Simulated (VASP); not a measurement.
# SiGe3 (R-3m) in VASP: notebook

Runs on SiGe3. Level: PBEsol. Tasks: relaxation of cell and atoms.

Everything below comes from runs of VASP 6.6.1. Logs are shortened: lines on timing, memory, paths and dates and some standing lists are left out, and cuts for length are marked.

## (1) Starting point

Symmetry: R-3m, No. 166, trigonal system. Conventional cell: a = 7.920 Å, b = 7.920 Å, c = 9.700 Å, α = 90.00°, β = 90.00°, γ = 120.00°. Si (site symmetry 3m) has 1 Si at 2.42 Å and 3 Ge at 2.42 Å as nearest neighbours. Around Ge (site symmetry m) lie 1 Si at 2.42 Å and 3 Ge at 2.42 Å.

The cell was built by a generator and needn't be a form met in nature.

## (2) Relaxation of cell and atoms, PBEsol

Contents of INCAR:

```
SYSTEM = SiGe3
ALGO = Normal
EDIFF = 1E-6
EDIFFG = -0.01
ENCUT = 600
GGA = PS
IBRION = 2
ISIF = 3
ISMEAR = 0
KPAR = 4
LASPH = .TRUE.
LCHARG = .FALSE.
LREAL = .FALSE.
LWAVE = .FALSE.
NELM = 80
NSW = 90
PREC = Accurate
SIGMA = 0.03
```

Contents of KPOINTS:

```
k-points
0
G
  6 6 6
  0 0 0
```

Contents of POSCAR:

```
SiGe3
1.0
    5.6001450000      0.0000000000      0.0000000000
    0.0000000000     -5.6001450000      0.0000000000
    0.0000000000      0.0000000000     -5.6001450000
Si Ge
2 6
Direct
    0.0000000000      0.5000000000      0.5000000000
    0.2500000000      0.2500000000      0.2500000000
    0.5000000000      0.0000000000      0.5000000000
    0.5000000000      0.5000000000      0.0000000000
    0.0000000000      0.0000000000      0.0000000000
    0.7500000000      0.7500000000      0.2500000000
    0.7500000000      0.2500000000      0.7500000000
    0.2500000000      0.7500000000      0.7500000000
```

Potentials or basis: VASP PAW PBE potentials, release 64 (Si, Ge_d).

Launch:

```bash
$ cat potpaw_PBE.64/Si/POTCAR potpaw_PBE.64/Ge_d/POTCAR > POTCAR
$ mpirun -np 4 vasp_std > vasp.out
```

OUTCAR:

```text
SYSTEM = SiGe3
   EDIFF = 1E-6
   EDIFFG = -0.01
   ENCUT = 600
   GGA = PS
   IBRION = 2
   ISIF = 3
   ISMEAR = 0
   LASPH = .TRUE.
   LREAL = .FALSE.
   NELM = 80
   NSW = 90
   PREC = Accurate

 ion  position               nearest neighbor table
   1  0.000  0.500  0.500-   2 2.42   6 2.42   7 2.42   8 2.42
   2  0.250  0.250  0.250-   1 2.42   3 2.42   4 2.42   5 2.42
   3  0.500  0.000  0.500-   2 2.42   6 2.42   7 2.42   8 2.42
   4  0.500  0.500  0.000-   2 2.42   6 2.42   7 2.42   8 2.42
   5  0.000  0.000  0.000-   2 2.42   6 2.42   7 2.42   8 2.42
   6  0.750  0.750  0.250-   1 2.42   3 2.42   4 2.42   5 2.42
   7  0.750  0.250  0.750-   1 2.42   3 2.42   4 2.42   5 2.42
   8  0.250  0.750  0.750-   1 2.42   3 2.42   4 2.42   5 2.42

  LATTYP: Found a simple cubic cell.
 ALAT       =     5.6001450000

  Lattice vectors:

 A1 = (   5.6001450000,   0.0000000000,   0.0000000000)
 A2 = (   0.0000000000,  -5.6001450000,   0.0000000000)
 A3 = (   0.0000000000,   0.0000000000,  -5.6001450000)

Analysis of symmetry for initial positions (statically):
=====================================================================
 Subroutine PRICEL returns:
 Original cell was already a primitive cell.

 Routine SETGRP: Setting up the symmetry group for a
 simple cubic supercell.

 Subroutine GETGRP returns: Found 12 space group operations
 (whereof  2 operations were pure point group operations)
 out of a pool of 48 trial point group operations.

The static configuration has the point symmetry C_1h.
 The point group associated with its full space group is D_3d.

Analysis of symmetry for dynamics (positions and initial velocities):
=====================================================================
 Subroutine PRICEL returns:
 Original cell was already a primitive cell.

 Routine SETGRP: Setting up the symmetry group for a
 simple cubic supercell.

 Subroutine GETGRP returns: Found 12 space group operations
 (whereof  2 operations were pure point group operations)
 out of a pool of 48 trial point group operations.

The dynamic configuration has the point symmetry C_1h.
 The point group associated with its full space group is D_3d.

 Subroutine INISYM returns: Found 12 space group operations
 (whereof  2 operations are pure point group operations),
 and found     1 'primitive' translations

----------------------------------------------------------------------------------------

                                     Primitive cell

  volume of cell :     175.6296

  direct lattice vectors                    reciprocal lattice vectors
     5.600145000  0.000000000  0.000000000     0.178566805  0.000000000  0.000000000
     0.000000000 -5.600145000  0.000000000     0.000000000 -0.178566805  0.000000000
     0.000000000  0.000000000 -5.600145000     0.000000000  0.000000000 -0.178566805

  length of vectors
     5.600145000  5.600145000  5.600145000     0.178566805  0.178566805  0.178566805

  position of ions in fractional coordinates (direct lattice)
     0.000000000  0.500000000  0.500000000
     0.250000000  0.250000000  0.250000000
     0.500000000  0.000000000  0.500000000
     0.500000000  0.500000000  0.000000000
     0.000000000  0.000000000  0.000000000
     0.750000000  0.750000000  0.250000000
     0.750000000  0.250000000  0.750000000
     0.250000000  0.750000000  0.750000000

  ion indices of the primitive-cell ions
   primitive index   ion index
                 1           1
                 2           2
                 3           3
                 4           4
                 5           5
                 6           6
                 7           7
                 8           8

----------------------------------------------------------------------------------------

 KPOINTS: k-points

Automatic generation of k-mesh.
 Grid dimensions read from file:
 generate k-points for:    6    6    6

 Generating k-lattice:

  Cartesian coordinates                     Fractional coordinates (reciprocal lattice)
     0.029761134  0.000000000  0.000000000     0.166666667  0.000000000  0.000000000
     0.000000000 -0.029761134  0.000000000     0.000000000  0.166666667  0.000000000
     0.000000000  0.000000000 -0.029761134     0.000000000  0.000000000  0.166666667

  Length of vectors
     0.029761134  0.029761134  0.029761134

  Shift w.r.t. Gamma in fractional coordinates (k-lattice)
     0.000000000  0.000000000  0.000000000

 Subroutine IBZKPT returns following result:
 ===========================================

 Found     32 irreducible k-points:

 Following reciprocal coordinates:
            Coordinates               Weight
  0.000000  0.000000  0.000000      1.000000
  0.166667  0.000000  0.000000      6.000000
  0.333333  0.000000  0.000000      6.000000
  0.500000  0.000000  0.000000      3.000000
  0.166667  0.166667  0.000000      6.000000
  0.000000  0.166667  0.166667      6.000000
[... 16 lines left out ...]
 -0.333333  0.333333  0.166667      6.000000
  0.500000  0.333333  0.166667     12.000000
 [... further k-points ...]
   k-points           NKPTS =     32   k-points in BZ     NKDIM =     32   number of bands    NBANDS=     55
   number of dos      NEDOS =    301   number of ions     NIONS =      8
   total plane-waves  NPLWV = 110592
   dimension x,y,z NGX =    48 NGY =   48 NGZ =   48
   dimension x,y,z NGXF=    96 NGYF=   96 NGZF=   96
   ions per type =               2   6
   NGX,Y,Z   is equivalent  to a cutoff of  14.25, 14.25, 14.25 a.u.
   NGXF,Y,Z  is equivalent  to a cutoff of  28.50, 28.50, 28.50 a.u.
 SYSTEM =  SiGe3
   PREC   = accura    normal or accurate (medium, high low for compatibility)
   ISTART =      0    job   : 0-new  1-cont  2-samecut
   ICHARG =      2    charge: 1-file 2-atom 10-const
   ISPIN  =      1    spin polarized calculation?
   LNONCOLLINEAR =      F non collinear calculations
   LSORBIT =      F    spin-orbit coupling
   LASPH  =      T    aspherical Exc in radial PAW
   ENCUT  =  600.0 eV  44.10 Ry    6.64 a.u.  11.18 11.18 11.18*2*pi/ulx,y,z
   NELM   =     80;   NELMIN=  2; NELMDL= -5     # of ELM steps
   EDIFF  = 0.1E-05   stopping-criterion for ELM
   LREAL  =      F    real-space projection
   EDIFFG = -.1E-01   stopping-criterion for IOM
   NSW    =     90    number of steps for IOM
   IBRION =      2    ionic relax: 0-MD 1-quasi-New 2-CG
   NFREE  =      1    steps in history (QN), initial steepest desc. (CG)
   ISIF   =      3    stress and relaxation
   ISYM   =      2    0-nonsym 1-usesym 2-fastsym
   POTIM  = 0.5000    time-step for ionic-motion
   TEBEG  =    0.0;   TEEND  =   0.0 temperature during run
   PSTRESS=    0.0 pullay stress
   NELECT =      92.0000    total number of electrons
   NUPDOWN=      -1.0000    fix difference up-down
   EMIN   =  10.00;   EMAX   =-10.00  energy-range for DOS
   EFERMI =   0.00;   METHOD = LEGACY
   ISMEAR =     0;   SIGMA  =   0.03  broadening in eV -4-tet -1-fermi 0-gaus
   EFERMI_NEDOS =   21; number of points for ismear=-14 and -15
   IALGO  =     38    algorithm
   IMIX   =      4    mixing-type and parameters
     AMIX     =   0.40;   BMIX     =  1.00
     AMIX_MAG =   1.60;   BMIX_MAG =  1.00
  volume/ion in A,a.u.               =      21.95       148.15
  Fermi-wavevector in a.u.,A,eV,Ry     =   1.319689  2.493850 23.695611  1.741578
  Thomas-Fermi vector in A             =   2.449569
   LORBIT       =      0    0 simple, 1 ext, 2 COOP (PROOUT), +10 PAW based schemes
   GGA     = PS    functional components
   LHFCALC =     F    Hartree Fock is set to
   AEXX    =    0.0000 exact exchange contribution
   IVDW    =     0    specifies the selected vdW correction
   LEPSILON=     F    determine dielectric tensor
   LRPA    =     F    only Hartree local field effects (RPA)
 conjugate gradient relaxation of ions
 non-spin polarized calculation
 Gauss-broadening in eV      SIGMA  =   0.03
  energy-cutoff  :      600.00
  volume of cell :      175.63
 maximum number of plane-waves:      5904
 NGX is ok and might be reduce to    48
   NGX = 23   NGY = 23   NGZ = 23

--------------------------------------- Ionic step        1  -------------------------------------------

 number of electron      92.0000003 magnetization

 Free energy of the ion-electron system (eV)
  ---------------------------------------------------
  ext. energy  EPLUGINS =         0.00000000
  ---------------------------------------------------
  free energy    TOTEN  =       -40.99959934 eV

  energy without entropy =      -40.99959934  energy(sigma->0) =      -40.99959934

------------------------ aborting loop because EDIFF is reached ----------------------------------------

  FORCE on cell =-STRESS in cart. coord.  units (eV):
  Direction    XX          YY          ZZ          XY          YZ          ZX
  --------------------------------------------------------------------------------------
  -------------------------------------------------------------------------------------
  Total        0.3016466      0.3016466      0.3016466      0.0303332      0.0303332      0.0303332
  in kB        2.7517642      2.7517642      2.7517642      0.2767141      0.2767141      0.2767141
  external PRESSURE =       2.7517642 kB  Pullay stress =       0.0000000 kB
[... 153 lines left out ...]
  energy  without entropy=      -41.0436660918  energy(sigma->0) =      -41.04366609

--------------------------------------- Ionic step        5  -------------------------------------------

 number of electron      92.0000006 magnetization

 E-fermi :   5.1685     XC(G=0): -10.0000

 val. band max:        5.0579208790   @ k =   0.0000   0.0000   0.0000
 cond. band min:       5.2815977512   @ k =   0.5000   0.5000   0.5000
 fundamental gap:      0.2236768722
 Fermi energy:         5.1685124412

 k-point     1 :       0.0000    0.0000    0.0000
  band No.  band energies     occupation
      1     -19.5920      2.00000
      2     -19.5865      2.00000
      3     -19.5865      2.00000
      4     -19.5790      2.00000
      5     -19.5352      2.00000
      6     -19.5352      2.00000
[... 1548 lines left out ...]
  energy  without entropy=      -41.0447084734  energy(sigma->0) =      -41.04470847

--------------------------------------- Ionic step        9  -------------------------------------------

 number of electron      92.0000006 magnetization

 Free energy of the ion-electron system (eV)
  ---------------------------------------------------
  ext. energy  EPLUGINS =         0.00000000
  ---------------------------------------------------
  free energy    TOTEN  =       -41.04471738 eV

  energy without entropy =      -41.04471738  energy(sigma->0) =      -41.04471738

 E-fermi :   5.1558     XC(G=0):  -9.9935

 val. band max:        5.0510122912   @ k =   0.0000   0.0000   0.0000
 cond. band min:       5.2634114092   @ k =   0.5000   0.5000   0.5000
 fundamental gap:      0.2123991180
 Fermi energy:         5.1558197975

 k-point     1 :       0.0000    0.0000    0.0000
  band No.  band energies     occupation
      1     -19.6046      2.00000
      2     -19.5984      2.00000
      3     -19.5984      2.00000
      4     -19.5906      2.00000
      5     -19.5477      2.00000
      6     -19.5477      2.00000
[... 1418 lines left out ...]
  FREE ENERGIE OF THE ION-ELECTRON SYSTEM (eV)
  ---------------------------------------------------
  free  energy   TOTEN  =       -41.0447173812 eV

  energy  without entropy=      -41.0447173804  energy(sigma->0) =      -41.04471738

 reached required accuracy - stopping structural energy minimisation
```

Run time: 7 min. Hardware: 4 MPI ranks of AMD EPYC 7R43 (Zen 3), shared host; peak memory 0.49 GiB.

Results:

* Free energy: -41.0447 eV
* Relaxed volume: 22.02 Å³/atom
* Relaxed cell: a = 5.606 Å, b = 5.606 Å, c = 5.606 Å, α = 90.01°, β = 89.99°, γ = 89.99°
* Space group after relaxing (to 0.05 Å): R-3m (No. 166)
* Energy gained by relaxing: 5.6 meV/atom
* Ionic steps: 9
* Pressure after relaxing: -0.1 GPa
* Largest force after relaxing: 0.005 eV/Å
* Band gap on the k mesh: 0.21 eV, indirect (least direct gap 0.48 eV)

Forces in eV/Å, atoms in the order of the input:
```
Si   0.003  0.003  0.003
Si  -0.003 -0.003 -0.003
Ge   0.003  0.003  0.003
Ge   0.003  0.003  0.003
Ge   0.003  0.003  0.003
Ge  -0.003 -0.003 -0.003
Ge  -0.003 -0.003 -0.003
Ge  -0.003 -0.003 -0.003
```

Step by step:
```csv
step,energy change (eV),largest force (eV/Å),pressure (GPa),volume (Å³)
1,0.0000,0.4159,0.28,175.63
2,-0.0410,0.1292,-0.06,176.59
3,-0.0440,0.0230,-0.33,176.99
4,-0.0441,0.0366,-0.27,176.94
5,-0.0450,0.0255,0.06,175.95
6,-0.0451,0.0144,0.01,176.12
7,-0.0451,0.0109,-0.03,176.20
8,-0.0451,0.0121,0.01,176.17
9,-0.0451,0.0054,-0.06,176.20
```

Final structure:
```
Si Ge
1.0
     5.60617   -0.00036   -0.00036
     0.00036   -5.60617    0.00036
     0.00036    0.00036   -5.60617
Si Ge
2 6
Direct
  0.00266 0.49734 0.49734
  0.24734 0.25266 0.25266
  0.49709 0.00291 0.49716
  0.49709 0.49716 0.00291
  0.00284 0.00291 0.00291
  0.75291 0.74709 0.25284
  0.75291 0.25284 0.74709
  0.24716 0.74709 0.74709
```

Caveat: the PAW data sets were made with another functional, which shifts forces and pressure a little.

(Part 1 of 2 ends here.)
